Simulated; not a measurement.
Theory: DFT PBE, scalar-relativistic, plane waves, PAW. All cells share a 420 eV cutoff and Γ-centred k meshes spaced at most about 0.3 Å⁻¹ (2π included). No spin polarisation.

All energies are static (0 K, no zero-point motion).

Two relaxed structures of ZnCd₃Se₃S:

A. Space group P3m1 (No. 156), trigonal, a = 4.239 Å, c = 14.020 Å. Zn has 1 Se at 2.48 Å and 3 S at 2.52 Å; around Cd on its first site lie 1 S at 2.56 Å and 3 Se at 2.65 Å; around Cd on its second site lie 4 Se at 2.65–2.67 Å; around Se on its first site lie 4 Cd at 2.65–2.67 Å; S is surrounded by 3 Zn at 2.52 Å and 1 Cd at 2.56 Å; 3 more sites not described.

B. Space group R3m (No. 160), trigonal, a = 8.511 Å, c = 10.376 Å. Zn has 1 S at 2.39 Å and 3 Se at 2.50 Å; Cd has 1 S at 2.59 Å and 3 Se at 2.66–2.67 Å; Se has 1 Zn at 2.50 Å and 3 Cd at 2.66–2.67 Å; S has 1 Zn at 2.39 Å and 3 Cd at 2.59 Å.

**Question.** Which would you expect to be lower, and how large is the difference?

**Answer.** B is lower, by 29 meV/atom. A has space group P3m1 (No. 156), 27.3 Å³/atom and a gap of 0.53 eV on its mesh; B has space group R3m (No. 160), 27.1 Å³/atom and a gap of 0.70 eV. Both come from invented guesses.

Kohn–Sham gaps at this level usually fall short of measured ones. Cells relaxed within their symmetry can be saddle points.
